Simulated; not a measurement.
Input and command of a plane-wave DFT calculation:

```yaml
crystal:
  lattice:
    - [3.7435501189, 2.1613396688, 6.8138233876]
    - [-3.7435501189, 2.1613396688, 6.8138233876]
    - [0.0, -4.3226793379, 6.8138233876]
  atoms:
    - { symbol: Al, position: [0.85218, 0.85218, 0.85218] }
    - { symbol: Al, position: [0.64782, 0.64782, 0.64782] }
    - { symbol: Al, position: [0.14782, 0.14782, 0.14782] }
    - { symbol: Al, position: [0.35218, 0.35218, 0.35218] }
    - { symbol: Te, position: [0.05625, 0.44375, 0.75] }
    - { symbol: Te, position: [0.75, 0.05625, 0.44375] }
    - { symbol: Te, position: [0.44375, 0.75, 0.05625] }
    - { symbol: Te, position: [0.94375, 0.55625, 0.25] }
    - { symbol: Te, position: [0.25, 0.94375, 0.55625] }
    - { symbol: Te, position: [0.55625, 0.25, 0.94375] }
basis:
  ecutwfc: 420
kpoints:
  mp_grid: { grid: [3, 3, 3] }
hamiltonian:
  xc: pbe
scf:
  occupations: { method: gaussian, width: 0.1 }
  lower_state_search: "off"
output:
  forces: true
  stress: true
  eigenvalues: true
relax:
  adjacent_minimum: "off"
  f_tol: 0.04
  max_steps: 70
  cell: { stress_tol: 0.4 }
```

```bash
dft run input.yaml --threads 1 --pin off --max-ram 2560MiB --backend cpu --events-out ev --progress --plain --runs-dir out
```

Processor: Arm Neoverse V1, 1 thread, on a host shared with other jobs.

Q: Estimate time, memory and problem size.

A: About 84 s on 1 thread of Arm Neoverse V1 (shared host), peak memory 0.56 GiB. It solves 65 bands at 6 k points (the mesh reduced by the symmetry that the task leaves, which can be less than the crystal's) with about 5391 plane waves (on the last cell), in 40 SCF iterations over 7 ionic steps.
